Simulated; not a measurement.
All numbers below come from DFT PBE, scalar-relativistic, plane waves, PAW. All cells share a 420 eV cutoff and Γ-centred k meshes spaced at most about 0.3 Å⁻¹ (about 0.25 or finer for metals, 2π included). No spin polarisation.

These are static total energies at zero pressure.

Two relaxed structures of Hf₃AlN₄:

A.

```
Hf Al N
1.0
     4.49842    0.00000    0.00000
     0.00000    4.49842    0.00000
     0.00000    0.00000    4.49842
Hf Al N
3 1 4
Direct
  0.50000 0.00000 0.50000
  0.00000 0.50000 0.50000
  0.50000 0.50000 0.00000
  0.00000 0.00000 0.00000
  0.50000 0.50000 0.50000
  0.00000 0.50000 0.00000
  0.50000 0.00000 0.00000
  0.00000 0.00000 0.50000
```

B.

```
Hf Al N
1.0
     3.17110    0.00000    0.00000
     0.00000    3.17110    0.00000
     0.00000    0.00000    8.87439
Hf Al N
3 1 4
Direct
  0.00000 0.00000 0.75007
  0.00000 0.00000 0.24993
  0.50000 0.50000 0.50000
  0.50000 0.50000 0.00000
  0.00000 0.00000 0.00000
  0.50000 0.50000 0.22739
  0.00000 0.00000 0.50000
  0.50000 0.50000 0.77261
```

Question: Which arrangement of the elements on these sites is preferred, and by what margin?

Answer: B is lower, by 84 meV/atom. The two share one framework of sites and differ in which element sits where. A has Hf and Al ordered on rock salt sites, space group Pm-3m (No. 221), 11.4 Å³/atom and no gap on its mesh; B has Hf and Al ordered on rock salt sites, space group P4/mmm (No. 123), 11.2 Å³/atom and no gap. Counting N atoms around Al and Hf (those within 1.25 times the shortest such distance or 1.15 times the sum of covalent radii; a plus sign parts nearer from farther groups), A has Hf 6, Al 6 and B has Hf 6, Al 2+4. In A, around Hf lie 6 N at 2.25 Å, 4 Al at 3.18 Å and 8 Hf at 3.18 Å; around Al lie 6 N at 2.25 Å and 12 Hf at 3.18 Å; N on a site of symmetry m-3m has 6 Hf at 2.25 Å; 1 more site not described. In B, Hf on a site of symmetry 4mm has 6 N at 2.22–2.25 Å, 4 Al at 3.15 Å and 8 Hf at 3.15–3.17 Å; around Al lie 2 N at 2.02 Å, 4 N at 2.24 Å, 8 Hf at 3.15 Å and 4 Al at 3.17 Å; N on a site of symmetry 4/mmm is surrounded by 2 Hf at 2.22 Å and 4 Al at 2.24 Å; 3 more sites not described. Both come from invented guesses.

These runs have no spin–orbit coupling, which can matter for Hf. A magnetic state wasn't ruled out in cells without spin, among them Pm-3m, P4/mmm. Cells relaxed within their symmetry can be saddle points.
